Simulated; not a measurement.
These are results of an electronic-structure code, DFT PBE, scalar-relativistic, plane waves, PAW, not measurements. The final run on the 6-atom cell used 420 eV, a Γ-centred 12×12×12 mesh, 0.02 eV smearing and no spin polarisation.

Energies over the elements count from the elements' standard structures at the same level (O₂ as a molecule), with no fitted energy shifts.

Question: Find a candidate tetragonal semiconductor made of Mg, O and Zn, with a gap near 1.4 eV, a formation energy near −1.75 eV/atom and a density near 5.63 g/cm³, in a cell of 6 atoms. Its symmetry should be I4/mmm (No. 139).

Answer: MgZn₂O₃, space group I4/mmm (No. 139). Mg is surrounded by 6 O at 2.13–2.16 Å; Zn has 6 O at 2.16 Å; around O on a site of symmetry 4mm lie 1 Mg at 2.13 Å and 5 Zn at 2.16 Å; O on a site of symmetry 4/mmm is surrounded by 4 Mg at 2.16 Å and 2 Zn at 2.16 Å.

Space group I4/mmm (No. 139). a = 3.048 Å, b = 3.048 Å, c = 12.900 Å, α = 90.00°, β = 90.00°, γ = 90.00°
| atom | site | symmetry | x | y | z |
| --- | --- | --- | --- | --- | --- |
| Mg | 2a | 4/mmm | 0.0000 | 0.0000 | 0.0000 |
| Zn | 4e | 4mm | 0.5000 | 0.5000 | 0.1674 |
| O | 4e | 4mm | 0.5000 | 0.5000 | 0.3346 |
| O | 2b | 4/mmm | 0.5000 | 0.5000 | 0.0000 |

- Volume per atom: 9.99 Å³
- Density: 5.63 g/cm³
- Formation energy: −1.746 eV/atom
- Gap on the 12×12×12 mesh of the 6-atom cell: 1.44 eV

The structure comes from a generated guess, relaxed at this level; another structure or a mixture of phases may lie lower. The answer needn't be unique; the calculation gave this one.

Kohn–Sham gaps at this level usually fall short of measured ones. Symmetry constrained the relaxation, so the result can be a saddle point.

Wall-clock times with 6 atoms in the input, where recorded: PBE single point, 1.5 s; PBE cell relaxation, 8 s. They ran on 4 threads of Intel Xeon 6975P-C (Granite Rapids). Launch command: `dft run input.yaml --threads 4 --pin off --max-ram 8192MiB --backend cpu --events-out ev --progress --plain --runs-dir out`. The times give a sense of scale, and aren't a controlled comparison. The hosts were shared, and the program was a development build.
